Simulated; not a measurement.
Two free-standing sheets computed with an electronic-structure code: SnH (chair-type functionalised monolayer, relaxed with r2SCAN, a = 4.659 Å); SrCl2 (1T monolayer, relaxed with r2SCAN, a = 4.432 Å). Levels count from the vacuum; they are Kohn-Sham or hybrid levels of free sheets, without interface dipoles, strain from stacking or quasiparticle shifts. Simulated, non-magnetic, generated structures, which need not be known phases.

```tsv
level	SnH valence top (eV)	SnH conduction bottom (eV)	SrCl2 valence top (eV)	SrCl2 conduction bottom (eV)
PBE	-4.93	-4.36	-7.96	-2.15
r2SCAN	-5.09	-4.27	-8.34	-1.73
HSE06	-5.27	-4.13	-8.93	-1.82
PBE0	-5.58	-3.85	-9.32	-1.48
```

**Work out the band offsets of the pair with HSE06.** Valence offset: -5.27 − (-8.93) = 3.66 eV, with SnH on top. Conduction offset: |-4.13 − (-1.82)| = 2.31 eV, with SnH lower.

**Which type of alignment is that, and where do carriers collect?** Type I: both edges of SnH lie inside the gap of SrCl2, so electrons and holes collect in SnH. All levels in the table give this type.

**What is the lattice mismatch?** (4.432 − 4.659)/4.659 = -4.9 %, so a stack forms a moiré pattern or strains both layers.

**Do the edges of SnH straddle the water redox levels at pH 0, −4.44 and −5.67 eV?** The conduction bottom, -4.13 eV, lies 0.31 eV above H⁺/H₂, and the valence top, -5.27 eV, 0.40 eV above O₂/H₂O: no.

Spin-orbit coupling is left out, which matters wherever the heavy atoms make up the band edges.

Where an edge lies off the special points, it is a point of the mesh or the k point where a search put PBE's edge or least direct gap, reused for the other functionals, whose own edges may lie a little apart; PBE's own value is read along its path and can be a few hundredths of an eV high.

The meshes of the hybrids are coarse, so their gaps aren't converged to the digits shown.

Timing: 12 timed runs behind this (inputs of 3 to 4 atoms) took 4.3 s to 5.7 min of wall time each (median 24 s), on 2 to 4 threads of AMD EPYC 7R13 (Zen 3) or Arm Neoverse V2, plus one NVIDIA H100 GPU for 4 of the runs. For example: PBE band structure (2 runs), 4.3 to 5.3 s each on 2 to 4 threads; PBE0 single point (2 runs), 49 s to 5.7 min each on 2 to 4 threads, plus one NVIDIA H100 GPU for one of the runs. The times give a sense of scale, and aren't a controlled comparison. The hosts were shared, and the program was a development build.
